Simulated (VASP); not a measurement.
## Na₃Sb in VASP 6.6.1, relaxation

INCAR

```
ENCUT = 600
LCHARG = .FALSE.
LREAL = .FALSE.
PREC = Accurate
EDIFF = 1E-7
EDIFFG = -5E-3
NSW = 40
GGA = PE
LWAVE = .FALSE.
ISMEAR = -1
ISYM = 1
NBANDS = 21
SIGMA = 0.02
NELM = 61
LASPH = .TRUE.
ISIF = 3
IBRION = 2
```

KPOINTS

```
KPOINTS created by Atomic Simulation Environment
0
Gamma
6 6 6
0 0 0
```

POSCAR

```
Na Sb
 1.0000000000000000
     0.0000000000000000    3.5757149691999999    3.5757149691999999
     3.5757149691999999    0.0000000000000000    3.5757149691999999
     3.5757149691999999    3.5757149691999999    0.0000000000000000
 Na  Sb
   3   1
Cartesian
  1.7878574845999999  1.7878574845999999  1.7878574845999999
  5.3635724537999998  5.3635724537999998  5.3635724537999998
  3.5757149691999999  3.5757149691999999  3.5757149691999999
  0.0000000000000000  0.0000000000000000  0.0000000000000000
```

The recommended PBE PAW datasets give the neutral cell 26 valence electrons.

Command

```
mpirun -np 1 vasp_std
```

Task: How does this run end, and what does it give?

Result: It converged. Results: relaxed cell vector lengths 5.334, 5.334, 5.334 Å; relaxed cell volume 107.33 Å³.

OSZICAR

```
N       E                     dE             d eps       ncg     rms          rms(c)
DAV:   1     0.225948693048E+03    0.22595E+03   -0.14371E+04   672   0.142E+03
DAV:   2     0.466256601902E+01   -0.22129E+03   -0.21674E+03   692   0.386E+02
DAV:   3    -0.963442138214E+01   -0.14297E+02   -0.14196E+02   767   0.108E+02
DAV:   4    -0.996743612787E+01   -0.33301E+00   -0.33281E+00   787   0.161E+01
DAV:   5    -0.997723257056E+01   -0.97964E-02   -0.97961E-02   857   0.283E+00    0.303E+00
DAV:   6    -0.961624574543E+01    0.36099E+00   -0.50804E-01   781   0.643E+00    0.161E+00
DAV:   7    -0.953921092901E+01    0.77035E-01   -0.30109E-01   778   0.263E+00    0.743E-01
DAV:   8    -0.953635700074E+01    0.28539E-02   -0.19219E-02   700   0.124E+00    0.117E-01
DAV:   9    -0.953617902122E+01    0.17798E-03   -0.11996E-03   805   0.375E-01    0.417E-02
DAV:  10    -0.953618402356E+01   -0.50023E-05   -0.80020E-05   775   0.798E-02    0.345E-02
...
DAV:   1    -0.977470367608E+01   -0.35414E-01   -0.91436E-01   752   0.138E+01    0.122E+00
DAV:   2    -0.974982037200E+01    0.24883E-01   -0.29490E-02   768   0.233E+00    0.624E-01
DAV:   3    -0.974192976809E+01    0.78906E-02   -0.13934E-02   757   0.148E+00    0.782E-02
DAV:   4    -0.974151111095E+01    0.41866E-03   -0.43893E-04   682   0.267E-01    0.501E-02
DAV:   5    -0.974141439181E+01    0.96719E-04   -0.62163E-05   752   0.893E-02    0.128E-02
DAV:   6    -0.974141101193E+01    0.33799E-05   -0.52576E-06   815   0.280E-02    0.151E-03
DAV:   7    -0.974141087066E+01    0.14127E-06   -0.10713E-07   417   0.392E-03    0.499E-04
DAV:   8    -0.974141072080E+01    0.14986E-06   -0.37417E-08   356   0.241E-03    0.526E-04
DAV:   9    -0.974141071357E+01    0.72305E-08   -0.95432E-09   341   0.131E-03
   4 F= -.97414107E+01 E0= -.97414104E+01  d E =-.205228E+00
```

Standard output (part)

```
POSCAR found type information on POSCAR NaSb
 POSCAR found :  2 types and       4 ions
 LDA part: xc-table for (Slater+PW92), standard interpolation
 POSCAR, INCAR and KPOINTS ok, starting setup
 WAVECAR not read
 entering main loop
 curvature:   0.00 expect dE= 0.000E+00 dE for cont linesearch  0.000E+00
 search vector abs. value=  0.270E+00
 bond charge predicted
 trial-energy change:   -0.176452  1 .order   -0.182244   -0.270388   -0.094100
 bond charge predicted
 curvature:  -0.52 expect dE=-0.115E-02 dE for cont linesearch -0.115E-02
 ZBRENT: interpolating
 opt :   1.6644  next Energy=    -9.741394 (dE=-0.205E+00)
 bond charge predicted
 curvature:  -0.95 expect dE=-0.109E-04 dE for cont linesearch -0.109E-04
 search vector abs. value=  0.115E-04
 reached required accuracy - stopping structural energy minimisation
```

```json
{"ionic step": "1", "ΔE (meV/atom)": "0.0", "volume (Å³)": "91.44", "largest force (eV/Å)": "0.000", "pressure (GPa)": "4.79", "electronic steps": "13"}
{"ionic step": "2", "ΔE (meV/atom)": "-44.1", "volume (Å³)": "100.78", "largest force (eV/Å)": "0.000", "pressure (GPa)": "1.51", "electronic steps": "9"}
{"ionic step": "3", "ΔE (meV/atom)": "-50.8", "volume (Å³)": "109.07", "largest force (eV/Å)": "0.000", "pressure (GPa)": "-0.36", "electronic steps": "9"}
{"ionic step": "4", "ΔE (meV/atom)": "-51.3", "volume (Å³)": "107.33", "largest force (eV/Å)": "0.000", "pressure (GPa)": "-0.03", "electronic steps": "9"}
```

 The volume moved far on the plane waves of the start cell, so a restart from CONTCAR is due.

On sound settings the PBE relaxation ends at 107.33 Å³.

Cost: the VASP run behind this (4 atoms in its input) took 1.7 min of wall time on one MPI rank of Intel Xeon Platinum 8488C. The host was shared with other jobs, which can slow a run.
